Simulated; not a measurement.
Exact exchange in SrC₂: computed gaps and pressures at one geometry

```cif
data_structure
_symmetry_space_group_name_H-M 'I4/mmm'
_symmetry_Int_Tables_number 139
_cell_length_a 4.1065
_cell_length_b 4.1065
_cell_length_c 6.7916
_cell_angle_alpha 90.000
_cell_angle_beta 90.000
_cell_angle_gamma 90.000
_cell_volume 114.53
loop_
_atom_site_label
_atom_site_type_symbol
_atom_site_symmetry_multiplicity
_atom_site_Wyckoff_symbol
_atom_site_fract_x
_atom_site_fract_y
_atom_site_fract_z
_atom_site_occupancy
Sr1 Sr 2 a 0.00000 0.00000 0.00000 1
C1 C 4 e 0.00000 0.00000 0.40719 1
```

All runs: unnamed code, plane waves and PAW, scalar-relativistic (no spin–orbit coupling), 4×4×4 k-mesh, Gaussian smearing of 0.05 eV, no spin polarisation. Semilocal reference PBE: gap 1.69 eV, pressure 0.5 GPa. The hybrids carry no U.

Problem. Order these functionals by the gap that they give, smallest first.
A. r2SCAN50
B. Hartree-Fock
C. PBE0-type hybrid with an exact-exchange fraction taken as 1/ε∞
D. PBE0
E. PBE0-type hybrid with an exact-exchange fraction of 0.3
F. r2SCAN0
G. HSE06

Solution. G (2.95 eV), D (3.70 eV), F (3.89 eV), C (3.94 eV), E (4.10 eV), A (5.80 eV), B (9.53 eV).

Problem. What are the full results?

Solution. 
```
                                                    functional      gap  pressure (GPa)  stress xx / yy / zz (GPa)  cutoff (eV)  core-seconds
                                                         HSE06  2.95 eV            -0.9           0.1 / 0.1 / -2.9          420            18
                                                          PBE0  3.70 eV            -1.0           0.0 / 0.0 / -3.0          420            17
                                                       r2SCAN0  3.89 eV            -1.6         -0.2 / -0.2 / -4.3          500            28
PBE0-type hybrid with an exact-exchange fraction taken as 1/ε∞  3.94 eV            -1.2           0.0 / 0.0 / -3.4          420            49
       PBE0-type hybrid with an exact-exchange fraction of 0.3  4.10 eV            -1.3         -0.1 / -0.1 / -3.7          420            17
                                                      r2SCAN50  5.80 eV            -2.5         -0.4 / -0.4 / -6.8          500            38
                                                  Hartree-Fock  9.53 eV             1.7           5.0 / 5.0 / -4.8          420            25
```

In the PBE0 form the gap grows almost linearly with the exact-exchange fraction, by 0.80 eV for each tenth. HSE06 has the same quarter of exact exchange as PBE0 but screens its long-range part, and its gap is 0.74 eV narrower. The dielectric-dependent PBE0 form takes the fraction 0.281 = 1/ε∞, that is ε∞ = 3.6. On shared hosts the hybrid runs at the reference's cutoff took roughly 13 to 37 times the core time of the semilocal one on the same mesh, with some more bands.

Caveats: at least one run has a pressure over 8 GPa or diagonal stresses over 5 GPa apart; core times come from shared hosts and scatter; functionals with much or all of the long-range exchange (Hartree–Fock, LC-wPBE, CAM-B3LYP) overshoot the gaps of most solids, bar the widest; gaps are read on a coarse mesh; in at least one run the atoms feel forces of over 1 eV/Å; stress loosely converged.

Hardware for the timed runs behind this: 4 threads of Arm Neoverse V1. The machines were shared, and the program was a development build.
